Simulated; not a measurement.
The calculation used DFT PBE, scalar-relativistic, plane waves, PAW. All cells share a 420 eV cutoff and Γ-centred k meshes spaced about 0.3 Å⁻¹ or finer (0.25 for metals, 2π included). No spin polarisation.

Temperature and zero-point effects are left out.

Two forms of TeW were relaxed alike.

A.

```cif
data_structure
_symmetry_space_group_name_H-M 'P6_3/m'
_symmetry_Int_Tables_number 176
_cell_length_a 9.5573
_cell_length_b 9.5573
_cell_length_c 4.5624
_cell_angle_alpha 90.000
_cell_angle_beta 90.000
_cell_angle_gamma 120.000
_cell_volume 360.90
loop_
_atom_site_label
_atom_site_type_symbol
_atom_site_symmetry_multiplicity
_atom_site_Wyckoff_symbol
_atom_site_fract_x
_atom_site_fract_y
_atom_site_fract_z
_atom_site_occupancy
Te1 Te 6 h 0.72786 0.61164 0.25000 1
W1 W 6 h 0.05438 0.87173 0.25000 1
```

B.

```cif
data_structure
_symmetry_space_group_name_H-M 'R-3m:H'
_symmetry_Int_Tables_number 166
_cell_length_a 3.3367
_cell_length_b 3.3367
_cell_length_c 30.7186
_cell_angle_alpha 90.000
_cell_angle_beta 90.000
_cell_angle_gamma 120.000
_cell_volume 296.19
loop_
_atom_site_label
_atom_site_type_symbol
_atom_site_symmetry_multiplicity
_atom_site_Wyckoff_symbol
_atom_site_fract_x
_atom_site_fract_y
_atom_site_fract_z
_atom_site_occupancy
Te1 Te 6 c 0.66667 0.33333 0.93056 1
W1 W 6 c 0.33333 0.66667 0.80393 1
```

Task: Which form is favoured at zero pressure, and by what margin per atom?

Result: A is lower, by 0.43 eV/atom. A has space group P6_3/m (No. 176), 30.1 Å³/atom and no gap on its mesh; B has space group R-3m (No. 166), 24.7 Å³/atom and no gap. Counting Te atoms around W (those within 1.25 times the shortest such distance or 1.15 times the sum of covalent radii, 1.27 where that leaves under three), A has W 4 and B has W 3. Both come from trial cells of a structure search.

Weakly bound directions are ill-defined at this level, which has no dispersion term (P6_3/m, R-3m), and this can change margins and order among such cells. These runs have no spin–orbit coupling, which can matter for Te and W. With atoms moved at random, A came back. B had no clear such test and can be a saddle point.

Of two of the runs behind this (PBE cell relaxation; inputs of 4 to 12 atoms), the shorter took 2.9 min of wall time and the longer 6.2 min, on one thread of Intel Xeon 6975P-C (Granite Rapids). Launch command: `dft run input.yaml --threads 1 --pin off --max-ram 2560MiB --backend cpu --events-out ev --progress --plain --runs-dir out`. The hosts were shared with other jobs. The program was a development build.
